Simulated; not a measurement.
Relaxing chromium (hcp)

Theory: DFT, LDA (PW92), plane waves (420 eV) with PAW, scalar-relativistic. (PAW data from PBE, frozen cores regenerated.)

k-point mesh 14×14×8, Fermi-Dirac smearing 0.05 eV, starting moments 1.50, -1.50 μB. Cell and atoms relax.

Starting structure:

```yaml
crystal:
  lattice:
    - [2.569259227, 0.0, 0.0]
    - [-1.2846296135, 2.2250437595, 0.0]
    - [0.0, 0.0, 4.1956003177]
  atoms:
    - { symbol: Cr, position: [0.3333333333, 0.6666666667, 0.25], spin: 1.5 }
    - { symbol: Cr, position: [0.6666666667, 0.3333333333, 0.75], spin: -1.5 }
hamiltonian:
  xc: lda
  pseudopotentials:
    kind: paw
    paw:
      Cr: "pseudopotentials/Cr.paw"
basis:
  ecutwfc: 420
  fft_grid_basis: typed
kpoints:
  mp_grid: { grid: [14, 14, 8], shift: [0, 0, 0] }
magnetization:
  spin_polarized: true
scf:
  occupations: { method: fermi_dirac, width: 0.05 }
relax:
  max_steps: 60
  f_tol: 0.01
  cell: {}
```

The pressure at the start is -17.5 GPa. By how much does the volume change?

From 11.99 to 11.16 Å³ per atom, -7.0 %. The final cell has a = 2.433 Å, c = 4.353 Å (c/a = 1.789).

How much energy does the relaxation gain?

92.3 meV per atom.

Which magnetic state does it end in?

non-magnetic.

Time and hardware: the run behind this (2 atoms in its input) took 51 s on 2 threads of Arm Neoverse V1. The host was shared, and the program was a development build.
